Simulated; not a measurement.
Theory: DFT PBE, scalar-relativistic, plane waves, PAW. All cells share a 420 eV cutoff and Γ-centred k meshes spaced about 0.3 Å⁻¹ or finer (0.25 for metals, 2π included). No spin polarisation.

These are static total energies at zero pressure.

Two relaxed structures of Mg7Te:

A.

```
Mg Te
1.0
     6.36058    0.00000    0.00000
    -3.18029    5.50843    0.00000
     0.00000    0.00000    5.38147
Mg Te
7 1
Direct
  0.50139 0.00279 0.00000
  0.65967 0.82984 0.50000
  0.66667 0.33333 0.50000
  0.99721 0.49861 0.00000
  0.17016 0.82984 0.50000
  0.17016 0.34033 0.50000
  0.50139 0.49861 0.00000
  0.00000 0.00000 0.00000
```

B.

```
Mg Te
1.0
    -3.62442    3.62442    3.62442
     3.62442   -3.62442    3.62442
     3.62442    3.62442   -3.62442
Mg Te
7 1
Direct
  0.00000 0.50000 0.00000
  0.50000 0.50000 0.00000
  0.50000 0.00000 0.00000
  0.50000 0.00000 0.50000
  0.50000 0.50000 0.50000
  0.00000 0.50000 0.50000
  0.00000 0.00000 0.50000
  0.00000 0.00000 0.00000
```

Question: Which is lower in energy, and by how much?

Answer: A is lower, by 46 meV/atom. A has Mg and Te ordered on hcp sites, space group P-6m2 (No. 187), 23.6 Å³/atom and no gap on its mesh; B has Mg and Te ordered on bcc sites, space group Im-3m (No. 229), 23.8 Å³/atom and no gap. Counting Mg atoms around Te (those within 1.25 times the shortest such distance or 1.15 times the sum of covalent radii; a plus sign parts nearer from farther groups), A has Te 12 and B has Te 8+6. In A, Mg on a site of symmetry mm2 has 10 Mg at 3.15–3.25 Å and 2 Te at 3.18 Å; Mg on a second site of symmetry mm2 is surrounded by 10 Mg at 3.11–3.25 Å and 2 Te at 3.28 Å; around Te lie 12 Mg at 3.18–3.28 Å; 1 more site not described. In B, Mg on a site of symmetry -3m has 2 Te at 3.14 Å, 6 Mg at 3.14 Å and 6 Mg at 3.62 Å; Mg on a site of symmetry 4/mmm has 8 Mg at 3.14 Å, 2 Te at 3.62 Å and 4 Mg at 3.62 Å; Te is surrounded by 8 Mg at 3.14 Å and 6 Mg at 3.62 Å. Both come from trial cells of a structure search, whose lowest cell (Fm-3m, 23.6 Å³/atom) lies 39 meV/atom below the lower of the two.

Spin–orbit coupling, which can matter for Te, is left out. With atoms moved at random, A ended within 5 meV/atom of its own energy, in a cell of lower symmetry. Other cells relaxed within their symmetry can be saddle points. Some types were kept out of the candidates beforehand, so the set may lack a known form.

Time and hardware: 3 of the runs behind this (PBE cell relaxation; inputs of 8 atoms) needed 9.4 to 66 s of wall time each, on one thread of Intel Xeon 6975P-C (Granite Rapids). Launch command: `dft run input.yaml --threads 1 --pin off --max-ram 2560MiB --backend cpu --events-out ev --progress --plain --runs-dir out`. The hosts were shared, so the times are rough. The program was a development build.
